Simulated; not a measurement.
# Notes on Rb$_{2}$SnBr$_{6}$

```yaml
crystal:
  lattice:
    - [0.00000, 5.24260, 5.24260]
    - [5.24260, 0.00000, 5.24260]
    - [5.24260, 5.24260, 0.00000]
  atoms:
    - { symbol: Rb, position: [0.25000, 0.25000, 0.25000] }
    - { symbol: Rb, position: [0.75000, 0.75000, 0.75000] }
    - { symbol: Br, position: [0.75979, 0.24021, 0.24021] }
    - { symbol: Br, position: [0.24021, 0.75979, 0.24021] }
    - { symbol: Br, position: [0.24021, 0.75979, 0.75979] }
    - { symbol: Br, position: [0.75979, 0.24021, 0.75979] }
    - { symbol: Br, position: [0.24021, 0.24021, 0.75979] }
    - { symbol: Br, position: [0.75979, 0.75979, 0.24021] }
    - { symbol: Sn, position: [0.00000, 0.00000, 0.00000] }
```

The numbers come from plane-wave PAW DFT: PBE, no spin polarisation, 420 eV, 6×6×6 Γ-centred k points, fermi-dirac occupations (width 0.1 eV). Nothing was relaxed. The cell carries a charge of -2 e on a uniform background.

- Contacts: Br–Sn at 2.52 Å: least valence density 0.50 e/Å³ and ELF 0.36 there. Rb–Br at 3.71 Å: least valence density 0.05 e/Å³ and ELF 0.03 there. Both are smooth PAW fields, read partly inside the augmentation spheres.
- Forces: The largest is on Br4 (and as large on other atoms): 3.66 eV/Å, components (0.00, 3.66, 0.00). It makes 180° with the line to a nearest neighbour, Sn9 at 2.52 Å, pointing away from it.
- Electronic structure: Counting bands on this mesh leaves a gap of 0.24 eV, but it is narrow, so a finer mesh and a narrower smearing would have to settle it.
- Charges: Bader charges in e: Rb +0.80, Sn +1.09, Br -0.78. In the mean Sn gives up most and Br takes most.

Origin: a known structure type with other elements, at an estimated volume, so it need not be a known compound. Caveats: atoms or cell far from equilibrium; charged cell with a uniform background; the gap is not wide against the smearing.

The run behind this (9 atoms in its input) took 95 s (wall time) on one thread (processor not recorded). The program was a development build.
